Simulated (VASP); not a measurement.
GeH:

```
Ge H
1.0
     3.97000    0.00000    0.00000
    -1.98500    3.43812    0.00000
     0.00000    0.00000    5.54000
Ge H
2 2
Direct
  0.33333 0.66667 0.56679
  0.66667 0.33333 0.43321
  0.33333 0.66667 0.84838
  0.66667 0.33333 0.15162
```

Measurements of this composition are mostly on another form, of space group No. 186.

```yaml
Program: VASP 6.6.1
Task: relaxation of cell and atoms
Functional: PBE
Dispersion: D3(BJ)
Potentials_or_basis: VASP PAW PBE potentials, release 64 (Ge_d, H)
Cutoff: 600 eV
k_mesh: 9 × 9 × 6
Occupations: gaussian, width 0.05 eV
Spin: no spin polarisation
```

At the start: pressure 1.0 GPa; volume 18.90 Å³/atom.

Q: Where does the relaxation end?

A: Over 29 steps the energy falls by 14.2 meV/atom and the volume is 16.88 Å³/atom (-10.7 %); space group P-3m1 (No. 164, to 0.05 Å).

Step by step:
```csv
step,energy change (eV),largest force (eV/Å),pressure (GPa),volume (Å³)
1,0.0000,0.4048,1.01,75.62
2,-0.0085,0.5761,0.74,76.92
3,-0.0163,0.1869,0.74,76.39
4,-0.0219,0.0393,-0.31,77.51
5,-0.0219,0.0415,-0.15,77.51
6,-0.0232,0.0578,-0.04,77.40
7,-0.0243,0.0978,-0.07,77.24
8,-0.0245,0.1806,0.03,76.93
9,-0.0247,0.1468,-0.07,77.06
10,-0.0254,0.1111,0.07,76.95
11,-0.0259,0.1624,-0.07,76.75
12,-0.0266,0.1586,-0.07,76.62
13,-0.0288,0.1583,-0.15,76.25
14,-0.0330,0.1546,-0.27,75.49
15,-0.0400,0.1351,-0.46,73.96
16,-0.0469,0.1148,-0.50,70.84
17,-0.0499,0.0955,-0.42,70.23
18,-0.0514,0.1347,-0.42,69.81
19,-0.0529,0.2114,-0.52,68.97
20,-0.0508,0.3499,-0.44,67.31
21,-0.0531,0.2514,-0.59,68.53
22,-0.0555,0.1343,0.20,67.52
23,-0.0554,0.1508,-0.11,67.60
24,-0.0555,0.1353,-0.12,67.54
25,-0.0559,0.0663,-0.09,67.72
26,-0.0560,0.0611,-0.14,67.74
27,-0.0562,0.0463,-0.06,67.67
28,-0.0565,0.0289,0.18,67.45
29,-0.0567,0.0180,0.04,67.51
```

Final structure:
```yaml
crystal:
  lattice:
    - [4.04858, 0.00000, 0.00000]
    - [-2.02429, 3.50617, 0.00000]
    - [0.00000, 0.00000, 4.75599]
  atoms:
    - { symbol: Ge, position: [0.33333, 0.66667, 0.57632] }
    - { symbol: Ge, position: [0.66667, 0.33333, 0.42368] }
    - { symbol: H, position: [0.33333, 0.66667, 0.90126] }
    - { symbol: H, position: [0.66667, 0.33333, 0.09874] }
```

Timing: the PBE+D3(BJ) cell relaxation behind this (4 atoms in its input) needed 16 min on one MPI rank of Intel Xeon Platinum 8488C (Sapphire Rapids). Command: `mpirun -np 1 vasp_std > vasp.out`. The host was shared with other jobs.
